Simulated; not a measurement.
Input

```yaml
crystal:
  lattice:
    - [5.8319685638, 0.0, 0.0]
    - [0.0, 5.8319685638, 0.0]
    - [0.0, 0.0, 5.8319685638]
  atoms:
    - { symbol: Cd, position: [1.0, 0.0, 1.0] }
    - { symbol: Cd, position: [0.5, 0.5, 0.5] }
    - { symbol: Cd, position: [0.25, 1.0, 0.5] }
    - { symbol: Cd, position: [0.75, 1.0, 0.5] }
    - { symbol: Cd, position: [0.5, 0.25, 0.0] }
    - { symbol: Cd, position: [0.5, 0.75, 0.0] }
    - { symbol: Cd, position: [0.0, 0.5, 0.25] }
    - { symbol: Cd, position: [0.0, 0.5, 0.75] }
hamiltonian:
  xc: rpbe
  pseudopotentials:
    kind: paw
    paw:
      Cd: "pseudopotentials/Cd.paw"
basis:
  ecutwfc: 420
  fft_grid_basis: typed
kpoints:
  mp_grid: { grid: [6, 6, 6], shift: [0, 0, 0] }
magnetization:
  spin_polarized: false
scf:
  occupations: { method: fermi_dirac, width: 0.1 }
```

Output

```
Engine: dft, aarch64-unknown-linux-gnu
Pseudopotentials: kind: paw
Pseudopotential: Cd, paw, valence charge 20, recommended cutoff 420 eV (normal) 
Functional definition: RPBE
  parameter kappa = 0.804
  parameter beta = 0.06672455060314922
  exchange = rpbe_x(kappa = kappa, mu = beta*pi^2/3)
  correlation = pbe_c(beta = beta)
Crystal: 8 atoms, lattice volume = 198.356 Å³
Basis set: ecut = 420 eV, 3887 PW (Γ)
Bands: 90, of which v1, the nominal top of the filled ones, is band 80 counted from 1 (79 counted from 0)
Symmetry: 48 space group operations
Space group: Pm-3n (ITA 223), of the structure as read, at distance tolerance 5.8e-5 Å
k-points: 20 of 216
Non-local potential: Cd, projectors of the file, l = 0: 3, l = 1: 2, l = 2: 2, l = 3: 1
PAW form: soft (Blöchl's): semilocal exchange-correlation on the pseudo side does not see the compensation charge
PAW frozen core: Cd, regenerated for the run's functional, and the local potential with it (the file was generated under x = pbe(κ = 0.804, μ = 0.2195149727645171), c = pbe(β = 0.06672455060314922))
PAW one-centre angular grid: Cd, 590 points (default); XC on 64 Gauss nodes
Initial density: superposition of atomic densities (neutral atoms: chi_scale 0, normalization atom), corrected by the library's trained network
Initial wavefunctions: pseudopotential atomic-orbital guess
Functional: x = rpbe, c = pbe(β = 0.06672455060314922)
SCF iter   1: F=—  HF=-66101.399601 eV  |F-HF|=—  |Δ(HF+E_count)|=         —  Δρ=3.90e-3  dr2=2.29e-2  ethr=1.77e-3  ⟨swp⟩=5.2  Hψ=5833  notcnv=0  defer=7
SCF iter   2: F=—  HF=-66101.394941 eV  |F-HF|=—  |Δ(HF+E_count)|=   4.66e-3  Δρ=1.28e-3  dr2=2.39e-3  ethr=1.43e-5  ⟨swp⟩=2.0  Hψ=3027  notcnv=0  defer=5
SCF iter   3: F=—  HF=-66101.394581 eV  |F-HF|=—  |Δ(HF+E_count)|=   3.60e-4  Δρ=4.22e-4  dr2=1.61e-4  ethr=1.49e-6  ⟨swp⟩=2.0  Hψ=2738  notcnv=0  defer=5
SCF iter   4: F=—  HF=-66101.394677 eV  |F-HF|=—  |Δ(HF+E_count)|=   9.54e-5  Δρ=6.09e-5  dr2=7.43e-6  ethr=1.01e-7  ⟨swp⟩=2.0  Hψ=2741  notcnv=0  defer=5
SCF iter   5: F=—  HF=-66101.394729 eV  |F-HF|=—  |Δ(HF+E_count)|=   5.26e-5  Δρ=1.94e-5  dr2=8.40e-7  ethr=4.64e-9  ⟨swp⟩=2.0  Hψ=2707  notcnv=0  defer=5
SCF iter   6: F=-66101.394729 eV  HF=-66101.394730 eV  |F-HF|=3.88e-8  |Δ(HF+E_count)|=   2.73e-8  Δρ=5.08e-6  dr2=7.72e-8  ethr=6.25e-11  ⟨swp⟩=3.0  Hψ=4434  notcnv=0
SCF 1 converged in 6 iterations: F = -66101.394729 eV  dr2 = 7.72e-8
SCF converged after 6 iterations
Free energy (F): -66101.394729 eV
Harris-Foulkes:  -66101.394730 eV  (|F-HF|=3.88e-8)
Internal energy: -66101.281229 eV  (E = F + TS)
E sigma→0 (E₀):  -66101.337979 eV
Entropy (-TS):   -0.113501 eV (-14.188 meV/atom)
Fermi energy:    12.336774 eV
--- Per-component energies (eV) ---
  E_band       = -3483.634923
  E_kinetic    = 4033.214052
  E_local      = -25262.380502  (includes V_loc(G=0)·N_el)
  E_nonlocal   = 249.225515
  E_hartree    = 11788.435327
  E_xc         = -1415.040552
  E_vxc        = -1770.632460  (∫ρ·V_xc dr)
  E_paw        = -32725.081732  (= ΣΔE_a)
  E_vpaw       = -4309.936141  (= ΣTr[D̂ρ^β])
  E_aug_tail   = 0.000119  (compensation charges beyond the density's cutoff)
  E_ewald      = -22768.756018
  E_core_change = -0.897437  (= ΣΔE_core)
  E_smearing   = -0.113501  (= −TS)
  E_closure    = 0.000000  (closes the sum)
  Σ components = -66101.394729   (vs F -66101.394729, Δ=0.00e0)
```

Command:

```sh
dft run input.yaml --threads 4 --pin off --max-ram 8192MiB --backend cpu --events-out ev --progress --plain --runs-dir out
```

On 4 threads of Arm Neoverse V2 (shared host) this took about 3 s of wall time and 12 s of CPU time, with 0.71 GiB at the peak.
